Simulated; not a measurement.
Theory: DFT PBE, scalar-relativistic, plane waves, PAW. All cells share a 420 eV cutoff and Γ-centred k meshes spaced about 0.3 Å⁻¹ or finer (0.25 for metals, 2π included). No spin polarisation.

All energies are static (0 K, no zero-point motion).

Two relaxed structures of Nb₃Te₂Mo:

A.

```
CELL_PARAMETERS angstrom
4.86519 0.00000 0.00000
0.00000 4.86397 0.00000
0.00000 0.00000 11.25098
ATOMIC_POSITIONS crystal
Nb 0.75000 0.50000 0.06697
Nb 0.25000 0.50000 0.93303
Nb 0.25000 0.00000 0.79874
Nb 0.75000 0.50000 0.79715
Nb 0.75000 0.00000 0.20126
Nb 0.25000 0.50000 0.20285
Te 0.75000 0.00000 0.66055
Te 0.75000 0.50000 0.33986
Te 0.25000 0.50000 0.66014
Te 0.25000 0.00000 0.33945
Mo 0.75000 0.00000 0.93225
Mo 0.25000 0.00000 0.06775
```

B.

```
CELL_PARAMETERS angstrom
-1.73470 2.29068 7.28123
1.73470 -2.29068 7.28123
1.73470 2.29068 -7.28123
ATOMIC_POSITIONS crystal
Nb 0.66548 0.66548 0.00000
Nb 0.33452 0.33452 0.00000
Nb 0.50000 0.00000 0.50000
Te 0.85496 0.85496 0.00000
Te 0.14504 0.14504 0.00000
Mo 0.00000 0.50000 0.50000
```

Task: Which is lower in energy, and by how much?

Result: A is lower, by 268 meV/atom. A has space group Pmma (No. 51), 22.2 Å³/atom and no gap on its mesh; B has space group Immm (No. 71), 19.3 Å³/atom and no gap. Counting Te atoms around Mo and Nb (those within 1.25 times the shortest such distance or 1.15 times the sum of covalent radii; a slash parts the counts of unlike sites), A has Nb 1/4, Mo 1 and B has Nb 4/5, Mo 4. In A, around Nb on its first site lie 7 Nb at 2.86–3.04 Å, 2 Mo at 2.87 Å, 1 Te at 3.07 Å and 4 Mo at 3.44 Å; Te on its first site has 4 Nb at 2.88–2.89 Å, 1 Mo at 3.06 Å and 4 Te at 3.44 Å; around Mo lie 7 Nb at 2.86–3.03 Å, 2 Mo at 2.87 Å, 1 Te at 3.06 Å and 4 Nb at 3.44 Å; 3 more sites not described. In B, Nb on a site of symmetry mm2 is surrounded by 5 Te at 2.76–2.89 Å, 2 Nb at 2.97 Å, 2 Mo at 3.32 Å and 2 Nb at 3.47 Å; Te is surrounded by 2 Mo at 2.73 Å, 5 Nb at 2.76–2.89 Å, 2 Nb at 3.12 Å and 2 Te at 3.47 Å; Mo is surrounded by 4 Te at 2.73 Å, 4 Nb at 2.87 Å, 4 Nb at 3.32 Å and 2 Mo at 3.47 Å; 1 more site not described. Both come from trial cells of a structure search.

Weakly bound directions are ill-defined at this level, which has no dispersion term (Pmma), and this can change margins and order among such cells. These runs have no spin–orbit coupling, which can matter for Te. Trial moments fell under 0.15 μB along the way in Pmma and Immm; another start might hold them. Cells relaxed within their symmetry can be saddle points.

Wall-clock times with 6 to 12 atoms in the input, where recorded: PBE single point (2 runs), 63 s to 2.3 min each; PBE cell relaxation (2 runs), 8 to 15 min each. They ran on one thread of Arm Neoverse V2. Launch command: `dft run input.yaml --threads 1 --pin off --max-ram 2560MiB --backend cpu --events-out ev --progress --plain --runs-dir out`. Each time covers all that its run computed. The hosts were shared with other jobs. The program was a development build.
